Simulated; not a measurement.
Method: DFT PBE, scalar-relativistic, plane waves, PAW. The screen uses 420 eV, coarse Γ-centred meshes (up to 0.6 Å⁻¹ on the start cell), Gaussian smearing of 0.2 eV, tolerances of 0.08 eV/Å and 0.8 GPa and 16 steps at most, with the symmetry of each start kept. No spin polarisation. Energies are free energies per atom, good to about 0.1 eV/atom between metallic cells, end volumes are rough, and groups of ends are read at 0.1 Å.

Two trial cells of Sn₃S₅, not yet relaxed:

A.

```
CELL_PARAMETERS angstrom
3.24277 1.87222 6.00194
-3.24277 1.87222 6.00194
0.00000 -3.74443 6.00194
ATOMIC_POSITIONS crystal
Sn 0.50000 0.50000 0.50000
Sn 0.81827 0.81827 0.81827
Sn 0.18173 0.18173 0.18173
S 0.00000 0.00000 0.50000
S 0.50000 0.00000 0.00000
S 0.00000 0.50000 0.00000
S 0.63255 0.63255 0.63255
S 0.36745 0.36745 0.36745
```

B.

```
CELL_PARAMETERS angstrom
3.91584 0.00000 0.00000
0.00000 3.91584 0.00000
0.00000 0.00000 13.72403
ATOMIC_POSITIONS crystal
Sn 0.50000 0.50000 0.12500
Sn 0.50000 0.50000 0.87500
Sn 0.00000 0.00000 0.50000
S 0.00000 0.00000 0.25000
S 0.00000 0.00000 0.75000
S 0.00000 0.00000 0.00000
S 0.50000 0.50000 0.37500
S 0.50000 0.50000 0.62500
```

Question: Compare their energies before and after the relaxation.

Answer: As given, B is lower by 2.44 eV/atom. Relaxed, B is lower by 0.22 eV/atom, so the order holds. A goes from R-3m at 27.3 Å³/atom to R-3m at 36.1 Å³/atom and gains 2.71 eV/atom. B goes from P4/mmm at 26.3 Å³/atom to P4/mmm at 25.1 Å³/atom and gains 0.48 eV/atom. The closest pair in A goes from Sn–S at 1.89 Å to Sn–S at 2.37 Å. The closest pair in B goes from Sn–S and S–S at 3.26 Å to S–S at 2.36 Å. At the end: counting S atoms around Sn (those within 1.25 times the shortest such distance or 1.15 times the sum of covalent radii; a plus sign parts nearer from farther groups; the shortest distance is added where it is long for a bond; a slash parts the counts of unlike sites), A has Sn 2/4 and B has Sn 1+4/8 from 3.1 Å. B holds S–S units of three or more atoms (shortest 2.36 Å); in A the shortest S–S distance is 3.73 Å.

Run times: of two of the runs behind this (PBE cell relaxation; inputs of 8 atoms), the shorter needed 38 s of wall time and the longer 1.9 min, on one thread of Intel Xeon Platinum 8259CL (Skylake/Cascade Lake). Launch command: `dft run input.yaml --threads 1 --pin off --max-ram 2560MiB --backend cpu --events-out ev --progress --plain --runs-dir out`. The hosts were shared with other jobs. The program was a development build.
